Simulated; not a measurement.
Method: PBE, scalar-relativistic; no spin polarisation; PAW, 420 eV, Γ-centred 10×10×10 mesh, 0.05 eV Gaussian smearing; PAW files: the program's generated set soft_2.

The calculation on XH3, where X is one element, gave:

- Space group: Fm-3m (No. 225)
- Conventional cell: a = 5.571 Å, b = 5.571 Å, c = 5.571 Å, α = 90.00°, β = 90.00°, γ = 90.00°
- Volume: 10.81 Å³/atom
- Band gap: zero (semimetal)
- Density of states at the Fermi level: about 0.002 states/(eV·atom) (so small a value isn't resolved on this mesh)
- Bader charges: X 1.76; H -0.55, -0.61 e
- f electrons (orthogonalised atomic orbitals): X 0.27
- Formation energy from the elements (0 K, uncorrected): -0.57 eV/atom
- Bulk modulus (Birch–Murnaghan): 79 GPa
- Pressure derivative B0′: 3.8

Sites: X on 4a, H on 4b, H on 8c.

Question: Which element is X?
A. Ce
B. Cs
C. Ba
D. La

Answer: D. X is La, so the compound is LaH3.

The cell came from substitution into a structure type; no database entry of this phase was matched, which doesn't show that none exists.

Spin–orbit coupling, which matters for such heavy elements, is left out.

Cost: 8 of the runs behind this (PBE single point; inputs of 4 atoms) took 0.7 to 10 s of wall time each (median 0.83 s), on 2 threads of Arm Neoverse V2. Launch command: `dft run input.yaml --threads 2 --pin off --max-ram 2662MiB --backend cpu --events-out ev --progress --plain --runs-dir out`. The hosts were shared with other jobs. The program was a development build.
